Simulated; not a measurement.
Level of theory: DFT PBE, scalar-relativistic, plane waves, PAW. Settings: cutoff 420 eV, Γ-centred meshes spaced at most about 0.3 Å⁻¹ (2π included), Gaussian smearing. Spin is collinear.

These are static total energies at zero pressure.

Task: Order these relaxed structures of Gd₂NF₃ by energy, lowest first, with the energy over the lowest of them.
1.
(opposed moments near 6.7 μB)
```xyz
12
Lattice="5.6269 0.0000 0.0000 0.0000 5.6637 0.0000 0.0000 0.0000 5.6621" Properties=species:S:1:pos:R:3 pbc="T T T"
Gd    4.2201    4.4306    1.2324
Gd    1.4067    1.2331    1.2324
Gd    4.2201    1.2331    4.4297
Gd    1.4067    4.4306    4.4297
N     2.8134    0.0000    0.0000
N     0.0000    0.0000    0.0000
F     2.8134    2.8318    0.0000
F     2.8134    0.0000    2.8310
F     0.0000    0.0000    2.8310
F     0.0000    2.8318    0.0000
F     2.8134    2.8318    2.8310
F     0.0000    2.8318    2.8310
```

2.
(parallel moments up to 6.8 μB)
```xyz
6
Lattice="3.9478 0.0000 0.0000 0.0000 3.9478 0.0000 0.0000 0.0000 5.6751" Properties=species:S:1:pos:R:3 pbc="T T T"
Gd    1.9739    0.0000    4.4323
Gd    0.0000    1.9739    1.2427
N     0.0000    0.0000    0.0000
F     1.9739    1.9739    0.0000
F     1.9739    1.9739    2.8375
F     0.0000    0.0000    2.8375
```

3.
(opposed moments near 6.8 μB)
```xyz
6
Lattice="3.5847 0.0000 0.0000 0.0000 3.5847 0.0000 0.0000 0.0000 6.1770" Properties=species:S:1:pos:R:3 pbc="T T T"
Gd    1.7923    1.7923    4.5152
Gd    0.0000    0.0000    1.6329
N     0.0000    0.0000    3.8298
F     1.7923    0.0000    0.1268
F     0.0000    1.7923    0.1268
F     1.7923    1.7923    2.1224
```

Result: 1 (0 meV/atom), 2 (58 meV/atom), 3 (159 meV/atom). Forms: cell 1 P4_2/mcm; cell 2 P-4m2; cell 3 P4mm. Counting F or N atoms around Gd (for each partner element, those within 1.25 times its shortest distance or 1.15 times the sum of covalent radii, where it is the nearest in units of that sum or under 1.3; a plus sign parts groups by distance over the sum of covalent radii): cell 1 has Gd 2+6; cell 2 has Gd 8; cell 3 has Gd 9. All come from invented guesses.

The 4f shell of Gd is treated without a Hubbard U, which places its levels poorly. Another magnetic order may lie lower. Cells relaxed within their symmetry can be saddle points. Some types were kept out of the candidates beforehand, so the set may lack a known form.
